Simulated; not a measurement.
ZrAs: phonons with LDA

The system is ZrAs.

```xyz
2
Lattice="2.9486 0.0000 0.0000 -1.4743 2.5535 0.0000 0.0000 0.0000 5.8101" Properties=species:S:1:pos:R:3 pbc="T T T"
Zr    0.0000    0.0000    2.2580
As    0.0000    0.0000    5.7292
```

The cell was built by a generator and needn't be a form met in nature.

| Property | Result |
| --- | --- |
| Program | unnamed code |
| Task | phonons |
| Functional | LDA |
| Potentials or basis | built-in PAW |
| Cutoff | 420 eV (not typed: the program's choice for these potentials) |
| k mesh | 7 × 7 × 4 |
| Occupations | fermi-dirac, width 0.05 eV |
| Spin | no spin polarisation |

```yaml
Band_gap_on_the_k_mesh: none (metal or under the smearing width)
Highest_phonon_frequency_at_Γ: 348 cm⁻¹
Most_unstable_mode: 142i cm⁻¹
```

Levels at points of the mesh, in eV from the Fermi level:
```tsv
k point	band 11	band 12	band 13	band 14	band 15	band 16	band 17	band 18
(0.00, 0.00, 0.00)	-3.82	-3.41	0.45	1.38	1.38	3.59	3.59	6.42
(0.00, 0.00, -0.50)	-5.36	-2.90	1.39	1.39	2.64	3.41	3.41	6.82
```

Phonon frequencies in cm⁻¹ (negative: imaginary):
```csv
q point,frequencies
"(0.000, 0.000, 0.000)",-142 -142 0 0 0 348
```

Wall time 5.5 s on 2 threads of Intel(R) Xeon(R) 6975P-C (Granite Rapids), with other jobs on the host, peak memory 0.51 GiB.

Caveat: some modes are imaginary.
